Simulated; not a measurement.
The elements of this relaxed trial crystal are hidden behind letters.

```
lattice vectors (Å)
   3.8014    0.0000    0.0000
   0.0000    3.8014    0.0000
   0.0000    0.0000    7.7724
fractional positions
X 0.0000 0.5000 0.5000
X 0.5000 0.0000 0.5000
X 0.0000 0.5000 0.8082
X 0.5000 0.0000 0.8082
X 0.0000 0.5000 0.1918
X 0.5000 0.0000 0.1918
Z 0.0000 0.0000 0.0000
```

Theory: DFT PBE, scalar-relativistic, plane waves, PAW. Plane waves to 420 eV, an 8×8×4 mesh through Γ for the 7-atom cell and 0.10 eV Gaussian smearing; no spin polarisation.

```
Space group                              : P4/mmm (No. 123)
Conventional cell                        : a = 3.801 Å, c = 7.772 Å
Volume per atom                          : 16.04 Å³
Density                                  : 3.99 g/cm³
Formation energy                         : +0.08 eV/atom
Gap on the 8×8×4 mesh of the 7-atom cell : 0 eV (a metal)
```

Energies are uncorrected and count from the elements' standard states at the same level.

Task: X is a p-block element of period 3 and Z is a d-block element of period 5. Which elements are they?

Result: X = Si, Z = Ru, so the formula is Si6Ru. Density times volume gives a mean mass of 3.99 × 16.04/1.6605 = 38.5 u per atom, and this set has 38.5 u. Around Si on a site of symmetry mmm lie 2 Si at 2.40 Å and 4 Si at 2.69 Å; Si on a site of symmetry 2mm has 1 Si at 2.40 Å, 2 Ru at 2.42 Å, 4 Si at 2.69 Å and 1 Si at 2.98 Å; Ru is surrounded by 8 Si at 2.42 Å. Other sets within the hints have nearly the same mass, so mass alone doesn't settle it; this one was computed.

A later test with randomly moved atoms led to a structure 87 meV/atom lower, so this end is a saddle point or a shallow minimum. Another cell of the same search, in Pmm2, lies 93 meV/atom lower, so this cell isn't the stable form at this level.

Wall time of the runs, where recorded: PBE single point (7 atoms), 9.4 s on one thread; PBE cell relaxation (3 runs, 7 to 14 atoms), 25 to 83 s each on 1 to 4 threads. They ran on AMD EPYC 7R43 (Zen 3). Launch command of the longest: `dft run input.yaml --threads 4 --pin off --max-ram 10240MiB --backend cpu --events-out ev --progress --plain --runs-dir out`. This isn't a like-for-like benchmark. The hosts were shared, so the times are rough. The program was a development build.
